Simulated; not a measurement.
Computed with DFT PBE, scalar-relativistic, plane waves, PAW. All cells share a 420 eV cutoff and Γ-centred k meshes spaced at most about 0.3 Å⁻¹ (about 0.25 or finer for metals, 2π included). No spin polarisation.

These are static total energies at zero pressure.

**Question.** Order these relaxed structures of Ga2TeO3 by energy, lowest first, with the energy over the lowest of them.
A.

```xyz
6
Lattice="5.5917 0.0000 0.0000 -2.7959 4.8426 0.0000 0.0000 0.0000 2.7962" Properties=species:S:1:pos:R:3 pbc="T T T"
Ga    0.0000    3.2284    0.0000
Ga    2.7959    1.6142    0.0000
Te    0.0000    0.0000    0.0000
O     2.7959    0.0000    1.3981
O     1.3979    2.4213    1.3981
O    -1.3979    2.4213    1.3981
```

B.

```xyz
6
Lattice="3.5954 0.0000 0.0000 0.0000 3.5954 0.0000 0.0000 0.0000 6.6791" Properties=species:S:1:pos:R:3 pbc="T T T"
Ga    0.0000    1.7977    0.9207
Ga    1.7977    0.0000    5.7584
Te    0.0000    0.0000    3.3395
O     1.7977    1.7977    0.0000
O     0.0000    0.0000    0.0000
O     1.7977    1.7977    3.3395
```

C.

```xyz
6
Lattice="2.9901 1.7263 2.9448 -2.9901 1.7263 2.9448 0.0000 -3.4526 2.9448" Properties=species:S:1:pos:R:3 pbc="T T T"
Ga    0.0000    0.0000    5.8365
Ga    0.0000    0.0000    2.9979
Te    0.0000    0.0000    0.0000
O    -1.4950    0.8632    1.4724
O     1.4950    0.8632    1.4724
O     0.0000   -1.7263    1.4724
```

**Answer.** B (0 meV/atom), A (136 meV/atom), C (321 meV/atom). Forms: B P-4m2; A P6/mmm; C R-3m. Counting O or Te atoms around Ga (for each partner element, those within 1.25 times its shortest distance or 1.15 times the sum of covalent radii, where it is the nearest in units of that sum or under 1.3): B has Ga 6; A has Ga 9; C has Ga 7. A holds Te–Te chains (shortest 2.80 Å) (bonds between like non-metal atoms; other contacts aren't counted). All come from invented guesses. The lowest form computed isn't among them: it has space group Cmmm (No. 65), 33.6 Å³/atom and lies 128 meV/atom below the best shown.

Spin–orbit coupling, which can matter for Te, is left out. Cells relaxed within their symmetry can be saddle points. Some candidate types were left out of the draw beforehand, so a known form may be missing.
